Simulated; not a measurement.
Method: DFT PBE, scalar-relativistic, plane waves, PAW. All cells share a 420 eV cutoff and Γ-centred k meshes spaced about 0.3 Å⁻¹ or finer (0.25 for metals, 2π included). No spin polarisation.

All energies are static (0 K, no zero-point motion).

Two relaxed structures of In4Te3:

A.

```cif
data_structure
_symmetry_space_group_name_H-M 'I-43d'
_symmetry_Int_Tables_number 220
_cell_length_a 9.5767
_cell_length_b 9.5767
_cell_length_c 9.5767
_cell_angle_alpha 90.000
_cell_angle_beta 90.000
_cell_angle_gamma 90.000
_cell_volume 878.31
loop_
_atom_site_label
_atom_site_type_symbol
_atom_site_symmetry_multiplicity
_atom_site_Wyckoff_symbol
_atom_site_fract_x
_atom_site_fract_y
_atom_site_fract_z
_atom_site_occupancy
In1 In 16 c 0.07164 0.07164 0.07164 1
Te1 Te 12 a 0.00000 0.75000 0.12500 1
```

B.

```cif
data_structure
_symmetry_space_group_name_H-M 'R-3m:H'
_symmetry_Int_Tables_number 166
_cell_length_a 4.4242
_cell_length_b 4.4242
_cell_length_c 39.2689
_cell_angle_alpha 90.000
_cell_angle_beta 90.000
_cell_angle_gamma 120.000
_cell_volume 665.66
loop_
_atom_site_label
_atom_site_type_symbol
_atom_site_symmetry_multiplicity
_atom_site_Wyckoff_symbol
_atom_site_fract_x
_atom_site_fract_y
_atom_site_fract_z
_atom_site_occupancy
In1 In 6 c 0.33333 0.66667 0.95351 1
In2 In 6 c 0.33333 0.66667 0.80769 1
Te1 Te 3 a 0.00000 0.00000 0.00000 1
Te2 Te 6 c 0.66667 0.33333 0.76351 1
```

Task: Which is lower in energy, and by how much?

Result: B is lower, by 51 meV/atom. A has space group I-43d (No. 220), 31.4 Å³/atom and no gap on its mesh; B has space group R-3m (No. 166), 31.7 Å³/atom and no gap. Counting Te atoms around In (those within 1.25 times the shortest such distance or 1.15 times the sum of covalent radii, 1.27 where that leaves under three; a slash parts the counts of unlike sites), A has In 6 and B has In 3/6. In A, In has 3 Te at 3.20 Å, 3 Te at 3.44 Å and 3 In at 3.68 Å; around Te lie 4 In at 3.20 Å and 4 In at 3.44 Å. In B, around In on its first site lie 6 Te at 3.14–3.23 Å; around In on its second site lie 3 Te at 3.09 Å and 3 In at 3.25 Å; Te on a site of symmetry -3m is surrounded by 6 In at 3.14 Å; 1 more site not described. Both come from trial cells of a structure search. The part of the Crystallography Open Database at hand lists In4Te3 in space group No. 58, which no cell shown has.

These runs have no spin–orbit coupling, which can matter for Te. With atoms moved at random, B came back. A had no clear such test and can be a saddle point.

Of two of the runs behind this (PBE cell relaxation; inputs of 7 to 14 atoms), the shorter took 4 min of wall time and the longer 6.9 min, on one thread of Intel Xeon 6975P-C (Granite Rapids). Launch command: `dft run input.yaml --threads 1 --pin off --max-ram 2560MiB --backend cpu --events-out ev --progress --plain --runs-dir out`. The hosts were shared, so the times are rough. The program was a development build.
